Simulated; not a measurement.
Level of theory: DFT PBE, scalar-relativistic, plane waves, PAW. All cells share a 420 eV cutoff and Γ-centred k meshes spaced about 0.3 Å⁻¹ or finer (0.25 for metals, 2π included). These runs have no spin polarisation.

All energies are static (0 K, no zero-point motion).

Two forms of Hf3TiO3 were relaxed alike.

A.

```
CELL_PARAMETERS angstrom
3.10555 0.00000 0.00000
-1.55277 2.68948 0.00000
0.00000 0.00000 10.87653
ATOMIC_POSITIONS crystal
Hf 0.33333 0.66667 0.61715
Hf 0.66667 0.33333 0.34818
Hf 0.66667 0.33333 0.88919
Ti 0.33333 0.66667 0.13789
O 0.00000 0.00000 0.48568
O 0.00000 0.00000 0.01896
O 0.00000 0.00000 0.75294
```

B.

```
CELL_PARAMETERS angstrom
4.46831 0.00000 0.00000
0.00000 4.46831 0.00000
0.00000 0.00000 4.50945
ATOMIC_POSITIONS crystal
Hf 0.00000 0.50000 0.50000
Hf 0.50000 0.50000 0.00000
Hf 0.50000 0.00000 0.50000
Ti 0.00000 0.00000 0.00000
O 0.00000 0.50000 0.00000
O 0.50000 0.50000 0.50000
O 0.50000 0.00000 0.00000
```

Question: Which form is favoured at zero pressure, and by what margin per atom?

Answer: A is lower, by 62 meV/atom. A has space group P3m1 (No. 156), 13.0 Å³/atom and a gap of 0.03 eV on its mesh; B has space group P4/mmm (No. 123), 12.9 Å³/atom and no gap. Counting O atoms around Hf and Ti (those within 1.25 times the shortest such distance or 1.15 times the sum of covalent radii; a slash parts the counts of unlike sites), A has Hf 3/6, Ti 3 and B has Hf 4/6, Ti 4. Both come from trial cells of a structure search, whose lowest cell (P4mm, 13.5 Å³/atom) lies 65 meV/atom below the lower of the two.

These runs have no spin–orbit coupling, which can matter for Hf. Trial moments fell under 0.15 μB along the way in P3m1 and P4/mmm; another start might hold them. Small gaps are read on the mesh alone, and bands can cross between its points. Cells relaxed within their symmetry can be saddle points. Some types were kept out of the candidates beforehand, so the set may lack a known form.

Time and hardware: 5 of the runs behind this (PBE cell relaxation; inputs of 7 atoms) needed 2.9 to 7.1 min of wall time each (median 5.4 min), on one thread of Intel Xeon at 2.5 GHz (Skylake/Cascade Lake). Launch command: `dft run input.yaml --threads 1 --pin off --max-ram 2560MiB --backend cpu --events-out ev --progress --plain --runs-dir out`. The hosts were shared with other jobs. The program was a development build.
